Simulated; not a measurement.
Energy ranking of Be3CdSe4 structures

Method: DFT PBE, scalar-relativistic, plane waves, PAW. All cells share a 420 eV cutoff and Γ-centred k meshes spaced at most about 0.3 Å⁻¹ (2π included). No spin polarisation.

Energies over the elements count from the elements' standard structures at the same level, with no fitted energy shifts.

These are static total energies at zero pressure. Only the structures computed here compete, so a lower one can exist. Kohn–Sham gaps at this level usually fall short of measured ones. The reference form of Se is held partly by dispersion forces, which this level lacks.

Invented guesses were relaxed alike, and ends that match in structure were merged. ΔE counts from the first row. Coordination counts Se atoms around Be and Cd (those within 1.25 times the shortest such distance or 1.15 times the sum of covalent radii).

```json
{"#": "1", "reached from": "a cell proposed by chemical analogy", "type and space group": "Pmn2_1 (No. 31)", "atoms": "16", "Å³/atom": "19.9", "coordination": "Be 4, Cd 4", "ΔE (meV/atom)": "0", "gap on mesh (eV)": "2.50"}
{"#": "2", "reached from": "a cell proposed by chemical analogy", "type and space group": "P-4m2 (No. 115)", "atoms": "8", "Å³/atom": "20.0", "coordination": "Be 4, Cd 4", "ΔE (meV/atom)": "13", "gap on mesh (eV)": "2.17"}
{"#": "3", "reached from": "a cell proposed by chemical analogy", "type and space group": "I-42m (No. 121)", "atoms": "8", "Å³/atom": "20.0", "coordination": "Be 4, Cd 4", "ΔE (meV/atom)": "13", "gap on mesh (eV)": "2.61"}
{"#": "4", "reached from": "VFe3Si4 type (R3), changed on relaxing", "type and space group": "P-43m (No. 215)", "atoms": "8", "Å³/atom": "20.2", "coordination": "Be 4, Cd 4", "ΔE (meV/atom)": "46", "gap on mesh (eV)": "2.61"}
```

The lowest: Space group Pmn2_1 (No. 31), orthorhombic, a = 7.670 Å, b = 6.605 Å, c = 6.291 Å. Around Be on a site of symmetry m lie 4 Se at 2.23–2.28 Å; around Be on a site of symmetry 1 lie 4 Se at 2.24–2.31 Å; Cd has 4 Se at 2.63–2.64 Å; Se on a site of symmetry m has 3 Be at 2.27 Å and 1 Cd at 2.64 Å; Se on a site of symmetry 1 has 3 Be at 2.23–2.27 Å and 1 Cd at 2.63 Å; 1 more site not described. Its energy over the elements is −0.711 eV/atom. It lies below the elements, which doesn't yet make it stable against other compounds or structures. An observed structure of this formula, if there is one, may be missing.

```
Be Cd Se
1.0
     7.67040    0.00000    0.00000
     0.00000    6.60535    0.00000
     0.00000    0.00000    6.29060
Be Cd Se
6 2 8
Direct
  0.00000 0.18279 0.49756
  0.24929 0.66147 0.49721
  0.75071 0.66147 0.49721
  0.50000 0.81721 0.99756
  0.74929 0.33853 0.99721
  0.25071 0.33853 0.99721
  0.50000 0.16224 0.50308
  0.00000 0.83776 0.00308
  0.00000 0.21233 0.85671
  0.27635 0.64885 0.85607
  0.72365 0.64885 0.85607
  0.00000 0.84489 0.42111
  0.50000 0.78767 0.35671
  0.77635 0.35115 0.35607
  0.22365 0.35115 0.35607
  0.50000 0.15511 0.92111
```

The second: Space group P-4m2 (No. 115), tetragonal, a = 3.785 Å, c = 11.166 Å. Around Be on a site of symmetry 2mm lie 4 Se at 2.26–2.28 Å; around Be on a site of symmetry -4m2 lie 4 Se at 2.27 Å; Cd has 4 Se at 2.63 Å; around Se on its first site lie 4 Be at 2.27–2.28 Å; 1 more site not described. Counting Se atoms around Be and Cd, the first and the second both have Be 4, Cd 4. Cells relaxed within their symmetry can be saddle points. Some structure types and database cells were kept out of the candidates from the start, so a known form may be missing.
